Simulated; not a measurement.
Input and output of a relaxation of cell and atoms on SnS in the rocksalt structure (a plane-wave code, PBEsol). The starting cell comes from a relaxation with PBE.

```yaml
crystal:
  lattice:
    - [0.0, 2.9215389164, 2.9215389164]
    - [2.9215389164, 0.0, 2.9215389164]
    - [2.9215389164, 2.9215389164, 0.0]
  atoms:
    - { symbol: Sn, position: [0.0, 0.0, 0.0] }
    - { symbol: S, position: [0.5, 0.5, 0.5] }
kpoints:
  mp_grid: { grid: [8, 8, 8] }
hamiltonian:
  xc: pbesol
scf:
  occupations: { method: fermi_dirac, width: 0.02 }
relax:
  f_tol: 0.005
  cell: {}
```

The output follows, shortened, with numbered blanks.
```
Pseudopotential: Sn, paw, valence charge 14, recommended cutoff 420 eV (normal)
Pseudopotential: S, paw, valence charge 6, recommended cutoff 420 eV (normal)
Functional definition: PBEsol
Crystal: 2 atoms, lattice volume = 49.873 Å³
[1]
Bands: 14, of which v1, the nominal top of the filled ones, is band 10 counted from 1 (9 counted from 0)
Symmetry: 48 space group operations
Space group: Fm-3m (ITA 225)
k-points: 29 of 512
relax step 1: F+E_penalty+E_count = -6835.54180967 eV  P = -2.953 GPa  Ω = 49.873 Å³
--- Relaxed structure (4 steps of the walk, 4 accepted, 1 SCFs on fresh bases) ---
[2]
```

Problem. Give the withheld lines. They hold the relaxed structure, cutoff and plane waves at Γ.

Solution.
```
[1]
Basis set: ecut = 420 eV, 941 PW (Γ)
[2]
  F+E_penalty+E_count = -6835.56695872 eV
  cell:  # Å, volume = 47.2688 Å³
    - [0.000000, 2.869777, 2.869777]
    - [2.869777, 0.000000, 2.869777]
    - [2.869777, 2.869777, 0.000000]
  atoms:
    - { symbol: Sn, position: [0.000000, 0.000000, 0.000000] }
    - { symbol: S, position: [0.500000, 0.500000, 0.500000] }
```
The trailing digits, and the zero of the energies, depend on the potentials and thresholds.

Run as `dft run input.yaml --threads 2 --pin off --max-ram 2211MiB --backend cpu --events-out ev --progress --plain --runs-dir out`. Wall time 2.8 s on 2 threads of Arm Neoverse V2 (shared host), load about 0.3 per core; peak host memory 0.3 GiB.

These are computed values for a spin-unpolarised cell that may be hypothetical; none is a measurement.
